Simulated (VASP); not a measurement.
A run of VASP 6.6.1:

The input INCAR:

```
PREC     = Accurate       # precision mode
ENCUT    = 520            # plane-wave cutoff, eV
EDIFF    = 1E-7           # SCF threshold, eV
ISMEAR   = -1             # smearing method
SIGMA    = 0.1            # smearing width, eV
LREAL    = False          # projectors in reciprocal space
LASPH    = True           # aspherical terms in the spheres
NELM     = 100            # most SCF steps
ALGO     = Fast           # electronic algorithm
ISIF     = 2              # what is computed and relaxed
LWAVE    = False          # write WAVECAR
LCHARG   = False          # write CHGCAR
GGA      = CA             # functional
NBANDS   = 16             # bands
```

File KPOINTS:

```
regular mesh
0
Gamma
  3 3 3
```

The input POSCAR:

```
Mg3Sb2
1.0
    4.9851180000     -0.5621720000      0.3707680000
    0.4713990000      5.3834540000      0.0098630000
   -0.8708780000      0.9089310000      5.0406870000
Mg Sb
3 2
Direct
    0.4953017126      0.8957322433      0.5589482877
    1.0459579425      0.4449034777      0.6093354304
    0.0659207935      0.1186786876      0.1684655586
    0.5111323278      0.2402252100      0.9033985145
    0.3285548592      0.7131774134      0.0340493871
```

Potentials or basis: VASP PAW LDA potentials, release 64 (Mg, Sb).

Run with:

```sh
$ cat potpaw_LDA.64/Mg/POTCAR potpaw_LDA.64/Sb/POTCAR > POTCAR
$ mpirun -np 1 vasp_std > vasp.out
```

Hardware: 1 thread of Intel(R) Xeon(R) 6975P-C (Granite Rapids), on a shared host.

Task: Estimate the wall time of this run.

Result: It took 13 s on 1 thread of Intel(R) Xeon(R) 6975P-C (Granite Rapids), with other jobs on the host, peak memory 0.21 GiB. Counts: scf iterations 15, k points 14.
